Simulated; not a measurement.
A generator proposed this cell of LaY3O6.

```xyz
10
Lattice="3.8723 0.0000 0.0000 -1.9361 3.3535 0.0000 0.0000 0.0000 12.0602" Properties=species:S:1:pos:R:3 pbc="T T T"
La    1.9361    1.1178    4.5226
Y     0.0000    2.2357    1.5075
Y     0.0000    2.2357    7.5377
Y     1.9361    1.1178   10.5527
O     0.4840    0.8384    0.0000
O     0.4840    0.8384    6.0301
O     2.9042    0.0000    0.0000
O     2.9042    0.0000    6.0301
O    -1.4521    2.5151    0.0000
O    -1.4521    2.5151    6.0301
```

These are results of DFT PBE, scalar-relativistic, plane waves, PAW, not measurements. Plane waves to 420 eV, a k mesh through Γ of 6×6×2 on the computed 10-atom cell and Gaussian smearing (0.10 eV); no spin polarisation.

Formation energies are uncorrected and refer to the elements' standard structures at the same level (O₂ as a molecule).

Question: What does a single point on this coarse mesh give?

Answer: The pressure is 37.0 GPa (the mean over three directions, positive in compression), the largest force is 8.14 eV/Å, and the energy is −0.44 eV/atom against the elements. The shortest distance is 1.68 Å.

Question: How much does it gain on relaxing, and where does it end?

Answer: Relaxing gains about 2.9 eV/atom in 37 ionic steps and ends at −3.292 eV/atom on the finer mesh. The symmetry goes from P3 (No. 143) to P-6m2 (No. 187). The volume per atom grows by 26.7 %, from 15.7 to 19.8 Å³. The shortest distance goes from 1.68 Å (O–O) to 2.29 Å (Y–O). Conventional cell: a = 6.065 Å, c = 6.228 Å. Around La lie 6 O at 2.40 Å, 2 Y at 3.11 Å and 3 Y at 3.50 Å; Y on its first site is surrounded by 6 O at 2.34 Å, 2 Y at 3.11 Å and 3 La at 3.50 Å; around O lie 3 Y at 2.29–2.34 Å and 1 La at 2.40 Å; 2 more sites not described.

The last run used a 6×6×6 mesh for its 10-atom cell and Gaussian smearing of 0.02 eV. The relaxation can't lower the symmetry of the start. A structure relaxed within its symmetry needn't be a true minimum.

Wall time of the runs with 10 atoms in the input, where recorded: PBE single point, 4.3 s; PBE cell relaxation (3 runs), 7.4 s to 2.7 min each. They ran on 4 threads of Intel Xeon at 2.7 GHz. Launch command: `dft run input.yaml --threads 4 --pin off --max-ram 8192MiB --backend cpu --events-out ev --progress --plain --runs-dir out`. This isn't a like-for-like benchmark. The hosts were shared, so the times are rough. The program was a development build.
